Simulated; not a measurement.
# Tl2S: frozen-core PAW against all-electron methods

```
CELL_PARAMETERS angstrom
0.00000 3.68599 3.68599
3.68599 0.00000 3.68599
3.68599 3.68599 0.00000
ATOMIC_POSITIONS crystal
S 0.00000 0.00000 0.00000
Tl 0.25000 0.25000 0.25000
Tl 0.75000 0.75000 0.75000
```

Atoms are numbered in the order listed.

The cell was built from the fluorite type and relaxed in the same program, and has space group Fm-3m; it needn't be a known or the stable phase.

No spin–orbit coupling, which matters for the heavy atoms here.

All numbers are computed: DFT, PBE, PAW with the program's default frozen-core files, scalar-relativistic; DFT, PBE, all-electron PAW with datasets made for the crystal, scalar-relativistic; DFT, PBE, all-electron LAPW, scalar-relativistic.

For PAW: a Γ-centred 10×10×10 k mesh, Fermi–Dirac smearing of 0.05 eV, cutoff 420 eV, no spin polarisation. The crystal-made all-electron datasets (AE datasets) take a cutoff of 240 eV at this cell. LAPW targets a basis error of 1 meV/atom. The runs share mesh, smearing and spin set-up. Plane-wave (PAW) pressures include the program's estimate of the Pulay term.

Stress and pressure are positive in compression.

Levels count from the Fermi level.

```csv
quantity,PAW,AE datasets,LAPW
pressure (GPa),0.01,0.01,0.01
highest filled level at L (eV),-0.268,-0.268,-0.268
lowest empty level at L (eV),2.081,2.081,2.081
highest filled level at K (eV),-0.312,-0.312,-0.312
lowest empty level at K (eV),0.658,0.658,0.658
highest filled level at U (eV),-0.312,-0.312,-0.312
lowest empty level at U (eV),0.658,0.658,0.658
```

Timing: 3 timed runs behind this (inputs of 3 atoms) took 15 to 40 s of wall time each, on one thread of Arm Neoverse V2. Launch command: `dft run input.yaml --threads 1 --pin off --max-ram 4096MiB --backend cpu --events-out ev --progress --plain --runs-dir out`. The hosts were shared, and the program was a development build.
